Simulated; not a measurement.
**KLaSe2 (NaFeO2 type): equation of state**

An exercise on one series of results from a longer session: the logs are not shown, and one member is left open.

Program: an electronic-structure code. Level of theory: DFT PBE, scalar-relativistic, plane waves, PAW. These are calculated values, not measurements.

4 further runs of the same task are left out: 4 that didn't finish.

### The structure to begin with

Symmetry: R-3m, No. 166, trigonal system. The conventional cell has a = 4.451 Å, b = 4.451 Å, c = 23.020 Å, α = 90.00°, β = 90.00°, γ = 120.00°. Around K (site symmetry -3m) lie 6 Se at 3.39 Å. La (site symmetry -3m) has 6 Se at 3.04 Å as nearest neighbours. Se (site symmetry 3m) is surrounded by 3 La at 3.04 Å and 3 K at 3.39 Å.

Structure file:

```
CELL_PARAMETERS angstrom
2.22531 1.28478 7.67339
-2.22531 1.28478 7.67339
0.00000 -2.56957 7.67339
ATOMIC_POSITIONS crystal
K 0.50000 0.50000 0.50000
La 0.00000 0.00000 0.00000
Se 0.26291 0.26291 0.26291
Se 0.73709 0.73709 0.73709
```

This cell comes from an earlier session at PBE: 32.908 Å³/atom at 0.01 GPa, on a 10×10×10 mesh.

Volume factors to run: 0.980, 1.020, 0.960, 1.040, 1.070, 1.100, 0.945.

Set-up of the first run:

Contents of input.yaml:

```yaml
crystal:
  lattice:
    - [2.2103733989, 1.2761596769, 7.6218924543]
    - [-2.2103733989, 1.2761596769, 7.6218924543]
    - [0.0, -2.5523193538, 7.6218924543]
  atoms:
    - { symbol: K, position: [0.5, 0.5, 0.5] }
    - { symbol: La, position: [0.0, 0.0, 0.0] }
    - { symbol: Se, position: [0.2629051849, 0.2629051849, 0.2629051849] }
    - { symbol: Se, position: [0.7370948151, 0.7370948151, 0.7370948151] }
basis:
  ecutwfc: 420
  ecutrho_ratio: 4
kpoints:
  mp_grid: { grid: [10, 10, 10] }
hamiltonian:
  xc: pbe
scf:
  occupations: { method: gaussian, width: 0.05 }
output:
  forces: true
  stress: true
  eigenvalues: true
relax:
  f_tol: 0.01
  max_steps: 40
  cell: { stress_tol: 0.1, fix: [volume] }
```

The run is started by

```sh
dft run input.yaml --threads 2 --pin off --max-ram 2662MiB --backend cpu --events-out ev --progress --plain --runs-dir out
```

Steps of the session up to this table: Volume × 0.980; Volume × 1.020; Volume × 0.960; Scaling the volume by 1.040; At 1.070 of the relaxed volume; Scaling the volume by 1.100; At 0.945 of the relaxed volume.

One table of the session follows, with a row left open; its other results are not shown here.

It belongs to the step «Energy and pressure against volume». 

```
volume (Å³/atom)  energy (meV/atom)  pressure (GPa)  gap (eV)
          31.098              10.62            1.99      2.23
          31.591               5.44            1.38      2.25
          32.250               1.30            0.65      2.29
          32.908               0.00            0.01      2.32
          33.566                  ?               ?         ?
          34.224               4.75           -1.11      2.38
          35.211              13.76           -1.80      2.41
          36.199              26.61           -2.37      2.45
```

**Question.** Estimate the row for volume (Å³/atom) = 33.566.

Worked estimate for «energy (meV/atom)». A straight line through the neighbours (32.908, 0.00) and (34.224, 4.75) gives 0.00 + (4.75 − 0.00) × (33.566 − 32.908) / (34.224 − 32.908) = 2.38; a parabola fitted to 4 rows on both sides gives 1.29.

As computed: energy (meV/atom): 1.24; pressure (GPa): -0.59; gap (eV): 2.35. In «energy (meV/atom)» the line misses by +1.14 and the parabola by +0.05.

Wall-clock times with 4 atoms in the input, where recorded: PBE fixed-volume relaxation (7 runs), 59 to 75 s each; PBE single point, 83 s. They ran on 2 threads of Arm Neoverse V2. The times give a sense of scale, and aren't a controlled comparison. The hosts were shared, and the program was a development build.
